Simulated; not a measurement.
Level of theory: DFT PBE, scalar-relativistic, plane waves, PAW. Settings: cutoff 420 eV, Γ-centred meshes spaced at most about 0.3 Å⁻¹ (2π included), Gaussian smearing. No spin polarisation in the final relaxations.

These are static total energies at zero pressure.

Two forms of Cd₅HgSe₆ were relaxed alike.

A.

```cif
data_structure
_symmetry_space_group_name_H-M 'P-4m2'
_symmetry_Int_Tables_number 115
_cell_length_a 4.3924
_cell_length_b 4.3924
_cell_length_c 18.5858
_cell_angle_alpha 90.000
_cell_angle_beta 90.000
_cell_angle_gamma 90.000
_cell_volume 358.58
loop_
_atom_site_label
_atom_site_type_symbol
_atom_site_symmetry_multiplicity
_atom_site_Wyckoff_symbol
_atom_site_fract_x
_atom_site_fract_y
_atom_site_fract_z
_atom_site_occupancy
Cd1 Cd 2 e 0.00000 0.00000 0.83209 1
Cd2 Cd 2 f 0.50000 0.50000 0.33398 1
Cd3 Cd 1 d 0.00000 0.00000 0.50000 1
Hg1 Hg 1 b 0.50000 0.50000 0.00000 1
Se1 Se 2 g 0.50000 0.00000 0.91494 1
Se2 Se 2 g 0.50000 0.00000 0.25095 1
Se3 Se 2 g 0.00000 0.50000 0.41699 1
```

B.

```cif
data_structure
_symmetry_space_group_name_H-M 'P3m1'
_symmetry_Int_Tables_number 156
_cell_length_a 4.3907
_cell_length_b 4.3907
_cell_length_c 21.5005
_cell_angle_alpha 90.000
_cell_angle_beta 90.000
_cell_angle_gamma 120.000
_cell_volume 358.97
loop_
_atom_site_label
_atom_site_type_symbol
_atom_site_symmetry_multiplicity
_atom_site_Wyckoff_symbol
_atom_site_fract_x
_atom_site_fract_y
_atom_site_fract_z
_atom_site_occupancy
Cd1 Cd 1 b 0.33333 0.66667 0.00095 1
Cd2 Cd 1 b 0.33333 0.66667 0.66865 1
Cd3 Cd 1 c 0.66667 0.33333 0.16698 1
Cd4 Cd 1 c 0.66667 0.33333 0.50237 1
Cd5 Cd 1 c 0.66667 0.33333 0.83479 1
Hg1 Hg 1 b 0.33333 0.66667 0.33536 1
Se1 Se 1 b 0.33333 0.66667 0.12604 1
Se2 Se 1 b 0.33333 0.66667 0.46145 1
Se3 Se 1 b 0.33333 0.66667 0.79373 1
Se4 Se 1 c 0.66667 0.33333 0.29226 1
Se5 Se 1 c 0.66667 0.33333 0.62755 1
Se6 Se 1 c 0.66667 0.33333 0.95987 1
```

Task: Which is lower in energy, and by how much?

Result: They are level within the accuracy (1 meV/atom apart, with A the lower in these runs). A has Cd and Hg ordered on zinc blende sites, space group P-4m2 (No. 115), 29.9 Å³/atom and a gap of 0.20 eV on its mesh; B has Cd and Hg ordered on wurtzite sites, space group P3m1 (No. 156), 29.9 Å³/atom and a gap of 0.14 eV. In A, Cd on a site of symmetry 2mm has 4 Se at 2.68 Å; Hg is surrounded by 4 Se at 2.71 Å; around Se on its first site lie 2 Cd at 2.68 Å and 2 Hg at 2.71 Å; 4 more sites not described. In B, Cd on its first site is surrounded by 4 Se at 2.68–2.69 Å; Hg is surrounded by 4 Se at 2.70–2.71 Å; around Se on its first site lie 4 Cd at 2.68–2.69 Å; 9 more sites not described. Both come from invented guesses.

Spin–orbit coupling, which can matter for Hg, is left out. Kohn–Sham gaps at this level usually fall short of measured ones. The missing spin–orbit coupling can work the other way here. Cells relaxed within their symmetry can be saddle points.

The 1 meV/atom separation gives no meaningful preference for either form. Zinc blende and wurtzite share the same tetrahedral bonding and differ only in how the layers stack, so their energies first part through weaker, more distant interactions. Replacing Cd by Hg adds little strain: the Hg–Se bonds, at about 2.71 Å, are barely longer than the described Cd–Se bonds, because relativistic contraction of the Hg 6s shell and poor shielding by the filled 4f shell offset most of the size increase expected down the group.

The same stabilised 6s level probably pulls down the conduction-band edge, narrowing the gap relative to pure CdSe. The smaller gap of B can't be assigned to wurtzite stacking as such, since the orientation of the Hg layers changes too, and B's polar symmetry permits an internal field along the stacking axis. The comparison also leaves open whether either ordered arrangement would survive against a random cation distribution or separation into CdSe and HgSe.

Of two of the runs behind this (PBE cell relaxation; inputs of 12 atoms), the shorter took 18 min of wall time and the longer 22 min, on one thread of Intel Xeon at 2.5 GHz (Skylake/Cascade Lake). Launch command: `dft run input.yaml --threads 1 --pin off --max-ram 2560MiB --backend cpu --events-out ev --progress --plain --runs-dir out`. The hosts were shared, and the program was a development build.
